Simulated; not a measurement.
Computed with DFT PBE, scalar-relativistic, plane waves, PAW. All cells share a 420 eV cutoff and Γ-centred k meshes spaced about 0.3 Å⁻¹ or finer (0.25 for metals, 2π included). These runs have no spin polarisation.

This relaxed WF5 cell comes from a structure search over trial cells.

```cif
data_structure
_symmetry_space_group_name_H-M 'P-1'
_symmetry_Int_Tables_number 2
_cell_length_a 5.7481
_cell_length_b 6.4594
_cell_length_c 6.9020
_cell_angle_alpha 107.723
_cell_angle_beta 96.480
_cell_angle_gamma 108.899
_cell_volume 224.50
loop_
_atom_site_label
_atom_site_type_symbol
_atom_site_symmetry_multiplicity
_atom_site_Wyckoff_symbol
_atom_site_fract_x
_atom_site_fract_y
_atom_site_fract_z
_atom_site_occupancy
W1 W 2 i 0.90541 0.81395 0.81241 1
F1 F 2 i 0.99276 0.76902 0.55558 1
F2 F 2 i 0.64781 0.51954 0.72844 1
F3 F 2 i 0.14073 0.70667 0.90515 1
F4 F 2 i 0.68239 0.94520 0.74466 1
F5 F 2 i 0.80191 0.85562 0.09995 1
```

Q: Is it a true minimum?

A: As far as tested, yes. The phonons at Γ show no imaginary mode. After random moves of the atoms it relaxes back. Other q points weren't tested. The optical modes at Γ run from 19 to 721 cm⁻¹ without the long-range field that lifts LO modes in polar insulators. W has 4 F at 1.84–1.86 Å, 2 F at 2.10 Å and 1 W at 2.75 Å; F on its first site has 1 W at 1.86 Å; around F on its second site lies 1 W at 1.86 Å; around F on its third site lies 1 W at 1.84 Å; 2 more sites not described.

Weakly bound directions are ill-defined at this level, which has no dispersion term. Spin–orbit coupling, which can matter for W, is left out.

Wall time of the runs, where recorded: PBE cell relaxation (12 atoms), 85 s on one thread; PBE phonon run, 12 min on 3 threads. They ran on Intel Xeon Platinum 8488C (Sapphire Rapids). Launch command of the longer: `dft run input.yaml --threads 3 --pin off --max-ram 7680MiB --backend cpu --events-out ev --progress --plain --runs-dir out`. This isn't a like-for-like benchmark. The hosts were shared with other jobs. The program was a development build.
